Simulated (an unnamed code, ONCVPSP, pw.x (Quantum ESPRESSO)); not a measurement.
## From atom to crystal: ONCV potential for Al

```
Element                 : Al
Generator               : ONCVPSP 4.0.1.1 (patched build)
Type                    : optimised norm-conserving Vanderbilt (ONCV)
Functional              : LDA (Perdew-Wang 92)
Relativity              : scalar-relativistic
Frozen core             : [Ne]
Valence charge          : 3
Reference configuration : 3s2 3p1
Partial waves           : 3s: rc 1.65 bohr, ncon 4, nbas 7, qcut 4.7 1/bohr, local; 3p: rc 2.65 bohr, ncon 4, nbas 8, qcut 2.8 1/bohr, 2 projectors, debl 3.5 Ha; d scattering state at 0.07 Ha: rc 2.90 bohr, ncon 5, nbas 9, qcut 4 1/bohr, 2 projectors, debl 3.2 Ha
Local potential         : the s channel
Core correction         : Teter function, fcfact 5.75, rcfact 1.5
```

Crystal test: sc Al in pw.x 7.5, no spin, 12³ k-points, Fermi–Dirac smearing 0.01 Ry, cutoffs 55/220 Ry. The reference is all-electron LAPW (unnamed code) with the same functional, mesh and smearing; V0 and B0 come from Birch–Murnaghan fits to the pressures at five volumes. Errors are pseudo minus all-electron; Δ is the rms difference of the E(V) curves that follow from these fits, minima aligned, over ±6 % about the mean V0. Mesh and smearing are coarse, so the numbers serve the comparison and aren't converged zero-temperature values; the lattice is a test structure that the element need not adopt.

All-electron: a0 = 2.683 Å (V0 = 19.31 Å³/atom), B0 = 60.7 GPa.

Problem. How far does the potential miss the all-electron equation of state?

Solution. mean pressure error (GPa): +0.54; a0 (Å): 2.691; a0 error (%): +0.28; B0 error (%): +0.3; Δ (meV/atom): 2.2. The largest radius (2.90 bohr) exceeds half the bond length (2.53 bohr), so the spheres overlap, which is one possible source of error among others.

| V (Å³/atom) | P all-electron (GPa) | P pseudo (GPa) |
| --- | --- | --- |
| 18.267 | 3.82 | 4.49 |
| 18.747 | 1.93 | 2.53 |
| 19.228 | 0.27 | 0.81 |
| 19.709 | -1.18 | -0.70 |
| 20.189 | -2.45 | -2.02 |

Problem. At the middle volume, how do free energy and pressure move when the wave cutoff is lowered (ecutrho kept at four times it)?

Solution.

```json
{"cutoff (Ry)": "25", "shift of F (meV/atom)": "+3.3", "shift of P (GPa)": "-0.03"}
{"cutoff (Ry)": "33", "shift of F (meV/atom)": "+2.4", "shift of P (GPa)": "-0.01"}
{"cutoff (Ry)": "44", "shift of F (meV/atom)": "+0.8", "shift of P (GPa)": "-0.03"}
```

The run at the middle volume (84 k-points, 6 iterations) took about 8.1 s on one core of a shared host (Neoverse-N1, 64 threads, 124 GiB, load 54).
